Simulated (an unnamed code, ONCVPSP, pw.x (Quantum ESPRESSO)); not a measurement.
## W (Z = 74): does the ONCV potential hold in the solid?

ONCVPSP 4.0.1.1 (patched build) input, shortened (lines: element, Z, core and valence counts, functional; n l f; lmax; l rc ep ncon nbas qcut; lloc lpopt rc5 dvloc0; l nproj debl; icmod fcfact rcfact), PBE, scalar-relativistic:

```
  W 74.00   10    4        4      upf
    1    0    2.00
    2    0    2.00
    2    1    6.00
    3    0    2.00
    3    1    6.00
    3    2   10.00
    4    0    2.00
    4    1    6.00
    4    2   10.00
    4    3   14.00
    5    0    2.00
    5    1    6.00
    5    2    4.00
    6    0    2.00
    2
    0    1.65    0.00    3    7    5.90
    1    1.55    0.00    5    8    8.40
    2    2.35    0.00    4    8    6.00
    4    3    1.35    0.00
    0    2    3.80
    1    3    1.40
    2    2    1.50
    4    0.35    0.00
```

In the p channel the program set the typed energies aside and used -1.588, 0.250, 1.650 Ha.

Crystal test: fcc W in pw.x 7.5, no spin, 14³ k-points, Fermi–Dirac smearing 0.01 Ry, cutoffs 85/340 Ry. The reference is all-electron LAPW (unnamed code) with the same functional, mesh and smearing; V0 and B0 come from Birch–Murnaghan fits to the pressures at five volumes. Errors are pseudo minus all-electron; Δ is the rms difference of the E(V) curves that follow from these fits, minima aligned, over ±6 % about the mean V0. Mesh and smearing are coarse, so the numbers serve the comparison and aren't converged zero-temperature values; the lattice is a test structure that the element need not adopt.

All-electron: a0 = 4.039 Å (V0 = 16.47 Å³/atom), B0 = 280.9 GPa.

Problem. How far does the potential miss the all-electron equation of state?

Solution. mean pressure error (GPa): -2.92; a0 (Å): 4.025; a0 error (%): -0.35; B0 error (%): +0.5; Δ (meV/atom): 10.6.

```tsv
V (Å³/atom)	P all-electron (GPa)	P pseudo (GPa)
15.654	15.90	12.43
16.066	7.42	4.26
16.478	-0.06	-2.95
16.890	-6.66	-9.30
17.302	-12.47	-14.89
```

Problem. At the middle volume, how do free energy and pressure move when the wave cutoff is lowered (ecutrho kept at four times it)?

Solution.

```tsv
cutoff (Ry)	shift of F (meV/atom)	shift of P (GPa)
38	+3998.9	-108.07
51	+687.6	-36.98
68	+15.8	-2.07
```

The run at the middle volume (104 k-points, 7 iterations) took about 29 s on one core of a shared host (Neoverse-N1, 64 threads, 498 GiB, load 17).
